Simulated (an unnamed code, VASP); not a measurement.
**Two plane-wave programs on PtS2**

The input INCAR:

```
PREC = Accurate
ENCUT = 520
EDIFF = 1E-7
ISMEAR = 0
SIGMA = 0.02
LREAL = False
LASPH = True
NELM = 60
ALGO = Fast
ISIF = 2
LWAVE = False
LCHARG = False
LDIPOL = True
IDIPOL = 3
DIPOL = 0.5 0.5 0.500
GGA = PE
IVDW = 12
NBANDS = 18
```

The input KPOINTS:

```
regular mesh
0
Gamma
  9 9 1
```

POSCAR

```
PtS2
1.0
    3.6120000000      0.0000000000      0.0000000000
   -1.8060000000      3.1280837585      0.0000000000
    0.0000000000      0.0000000000     32.0000000000
Pt S
1 2
Direct
    0.0000000000      0.0000000000      0.5000000000
    0.3333333333      0.6666666667      0.5418437500
    0.6666666667      0.3333333333      0.4581562500
```

Input for the unnamed code:

```yaml
crystal:
  lattice:
    - [3.612, 0.0, 0.0]
    - [-1.806, 3.1280837585, 0.0]
    - [0.0, 0.0, 32.0]
  atoms:
    - { symbol: Pt, position: [0.0, 0.0, 0.5] }
    - { symbol: S, position: [0.3333333333, 0.6666666667, 0.54184375] }
    - { symbol: S, position: [0.6666666667, 0.3333333333, 0.45815625] }
  periodic: [true, true, false]
basis:
  ecutwfc: 420
kpoints:
  mp_grid: { grid: [9, 9, 1] }
hamiltonian:
  xc: pbe
  dispersion: d3bj
scf:
  occupations: { method: gaussian, width: 0.02 }
output:
  forces: true
  stress: true
  eigenvalues: true
```

Alike in both runs: task single point; functional PBE; dispersion D3(BJ); k mesh 9 × 9 × 1; occupations gaussian, width 0.02 eV; no spin polarisation.

|  | VASP | unnamed code |
| --- | --- | --- |
| version | VASP 6.6.1 | unnamed code |
| potentials or method | VASP PAW PBE potentials, release 64 (Pt, S) | scalar-relativistic, plane waves, PAW |
| plane-wave cutoff (eV) | 520 | 420 |
| valence electrons in the cell | 22 | 30 |

|  | VASP | unnamed code | unnamed code less VASP |
| --- | --- | --- | --- |
| gap on the k mesh at the Fermi level (eV) | 1.64 | 1.64 | +0.002 |
| least direct gap on the mesh (eV) | 1.72 | 1.72 | -0.001 |
| rms of the force components (eV/Å) | 0.717 | 0.702 | -0.0143 |

Atom by atom the forces differ by 0.014 eV/Å (rms over components). With one functional, cell and mesh, what is left measures potentials, basis and numerics. The two sets of potentials don't hold the same shells in valence.

Caveats: spin-orbit coupling is left out, which moves the levels of the heavy elements. Expect the measured gap to be larger: semilocal functionals such as PBE lack the derivative discontinuity.

Cost of the runs:

- unnamed code: 3.2 s of wall time on 1 thread of an Intel Xeon 6975P-C (Granite Rapids), started by `dft run input.yaml --threads 1 --pin off --max-ram 3072MiB --backend cpu --events-out ev --progress --plain --runs-dir out`.

Each run was timed once on a shared host, so it is rough. A run may also have computed things that aren't shown. The unnamed code was a development build. These times show the scale of the cost.
